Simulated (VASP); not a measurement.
Write the native input for VASP 6.6.1 that does the following.

* Task: band structure
* Functional: PBE
* Potentials or basis: VASP PAW PBE potentials, release 64 (Ti_sv, Te)
* Cutoff: 520 eV
* k mesh: 6 × 6 × 6
* Occupations: fermi-dirac, width 0.05 eV
* Spin: no spin polarisation
* Further INCAR settings: ALGO = Fast; EDIFF = 1e-07; NBANDS = 16

The system is TiTe.

```xyz
2
Lattice="0.0000 3.0501 3.0501 3.0501 0.0000 3.0501 3.0501 3.0501 0.0000" Properties=species:S:1:pos:R:3 pbc="T T T"
Ti    3.0501    3.0501    3.0501
Te    0.0000    0.0000    0.0000
```

The cell comes from a database or a generator and needn't be the stable form of this composition.

One way to write it, as run:

POSCAR

```
TiTe
1.0
    0.0000000000      3.0500668100      3.0500668100
    3.0500668100      0.0000000000      3.0500668100
    3.0500668100      3.0500668100      0.0000000000
Ti Te
1 1
Direct
    0.5000000000      0.5000000000      0.5000000000
    0.0000000000      0.0000000000      0.0000000000
```

INCAR.step1

```
SYSTEM = TiTe
PREC     = Accurate       ! precision mode
ENCUT    = 520            ! plane-wave cutoff, eV
EDIFF    = 1E-7           ! SCF threshold, eV
ISMEAR   = -1             ! smearing method
SIGMA    = 0.05           ! smearing width, eV
LREAL    = .False.        ! projectors in reciprocal space
LASPH    = .True.         ! aspherical terms in the spheres
NELM     = 80             ! most SCF steps
ALGO     = Fast           ! electronic algorithm
ISIF     = 2              ! what is computed and relaxed
LWAVE    = .False.        ! write WAVECAR
LCHARG   = .True.         ! write CHGCAR
LMAXMIX  = 4              ! l up to which the mixer works
GGA      = PE             ! functional
NBANDS   = 16             ! bands
```

KPOINTS.step1

```
Automatic mesh
0
Gamma
  6 6 6
  0 0 0
```

INCAR.step2

```
SYSTEM = TiTe
PREC     = Accurate       ! precision mode
ENCUT    = 520            ! plane-wave cutoff, eV
EDIFF    = 1E-7           ! SCF threshold, eV
ISMEAR   = 0              ! smearing method
SIGMA    = 0.05           ! smearing width, eV
LREAL    = .False.        ! projectors in reciprocal space
LASPH    = .True.         ! aspherical terms in the spheres
NELM     = 80             ! most SCF steps
ALGO     = Fast           ! electronic algorithm
ISIF     = 2              ! what is computed and relaxed
LWAVE    = .False.        ! write WAVECAR
LCHARG   = .False.        ! write CHGCAR
LMAXMIX  = 4              ! l up to which the mixer works
GGA      = PE             ! functional
NBANDS   = 16             ! bands
ICHARG   = 11             ! starting density
```

KPOINTS.step2

```
path GXWKGLUWLK,UX
10
line-mode
reciprocal
 0.0000000000  0.0000000000  0.0000000000  G
 0.5000000000  0.0000000000  0.5000000000  X

 0.5000000000  0.0000000000  0.5000000000  X
 0.5000000000  0.2500000000  0.7500000000  W

 0.5000000000  0.2500000000  0.7500000000  W
 0.3750000000  0.3750000000  0.7500000000  K

 0.3750000000  0.3750000000  0.7500000000  K
 0.0000000000  0.0000000000  0.0000000000  G

 0.0000000000  0.0000000000  0.0000000000  G
 0.5000000000  0.5000000000  0.5000000000  L

 0.5000000000  0.5000000000  0.5000000000  L
 0.6250000000  0.2500000000  0.6250000000  U

 0.6250000000  0.2500000000  0.6250000000  U
 0.5000000000  0.2500000000  0.7500000000  W

 0.5000000000  0.2500000000  0.7500000000  W
 0.5000000000  0.5000000000  0.5000000000  L

 0.5000000000  0.5000000000  0.5000000000  L
 0.3750000000  0.3750000000  0.7500000000  K

 0.6250000000  0.2500000000  0.6250000000  U
 0.5000000000  0.0000000000  0.5000000000  X
```

Potentials or basis: VASP PAW PBE potentials, release 64 (Ti_sv, Te).

Command:

```console
$ cat potpaw_PBE.64/Ti_sv/POTCAR potpaw_PBE.64/Te/POTCAR > POTCAR
$ cp INCAR.step1 INCAR
$ cp KPOINTS.step1 KPOINTS
$ mpirun -np 1 vasp_std > vasp.out
$ cp INCAR.step2 INCAR
$ cp KPOINTS.step2 KPOINTS
$ mpirun -np 1 vasp_std > vasp.out
```

It gave:

| Item | Value |
| --- | --- |
| Band gap along the path | none (metal or under the smearing width) |

Caveat: the log is that of the step along the path at fixed density, whose energy, stress, charges and moments have no meaning; spin-orbit coupling is left out, which moves the levels of the heavy elements.

Run time: 53 s on 1 thread of Intel(R) Xeon(R) 6975P-C (Granite Rapids) (shared host), peak memory 0.23 GiB.
